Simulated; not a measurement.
Relaxed sheet of EuCl2:

```
Eu Cl
1.0
     4.13109    0.00000    0.00000
    -2.06554    3.57762    0.00000
     0.00000    0.00000   32.00000
Eu Cl
1 2
Direct
  0.00000 0.00000 0.50000
  0.33333 0.66667 0.55191
  0.33333 0.66667 0.44809
```

Method: DFT PBE+U+D3(BJ), scalar-relativistic, plane waves, PAW. Plane waves to 420 eV, a k mesh through Γ of 6×6×1 on the computed 3-atom cell and Gaussian smearing (0.02 eV); U_eff Eu 6.00 eV on the f shells (Löwdin-orthogonalised atomic orbitals); collinear spin with starting moments 7.6 0.0 0.0 μB. No periodic images along c.

Atoms relax at each strain; gaps are the least on the k mesh and, where one was run, the band path; stress is positive in compression. Unstrained, the thickness is 3.323 Å; its gap was read on the k mesh alone and doesn't compare with the rows, so it is left out.

Under strain along x (y held):

```tsv
strain (%)	ΔE (meV/cell)	σxx (N/m)	σyy (N/m)	gap	thickness (Å)
-2	4.7	0.52	0.24	3.25 eV	3.345
+2	4.7	-0.50	-0.24	3.43 eV	3.301
+5	?	?	?	?	?
```

Problem. Fill in the missing row.

Solution. ΔE (meV/cell): 28.0, σxx (N/m): -1.17, σyy (N/m): -0.60, gap: 3.50 eV, thickness (Å): 3.272.

The state reached may not be the lowest one. Spin-orbit coupling is left out, which matters for the bands of heavy elements. The sheet is a generated trial structure of the 1H type, which may not exist.

The stresses at ±2 % give C11 = 26 N/m along the strain and C12 = 12 N/m across it. The energy's curvature, (ΔE₊ + ΔE₋)/(ε²·A) with A = 14.78 Å², gives 25 N/m for C11.

Wall time of the runs with 3 atoms in the input, where recorded: PBE+U+D3(BJ) cell relaxation, 11 s; PBE+U+D3(BJ) relaxation (3 runs), 33 to 39 s each. They ran on 4 threads of Arm Neoverse V2. Launch command: `dft run input.yaml --threads 4 --pin off --max-ram 10240MiB --backend cpu --events-out ev --progress --plain --runs-dir out`. The times give a sense of scale, and aren't a controlled comparison. The hosts were shared, so the times are rough. The program was a development build.
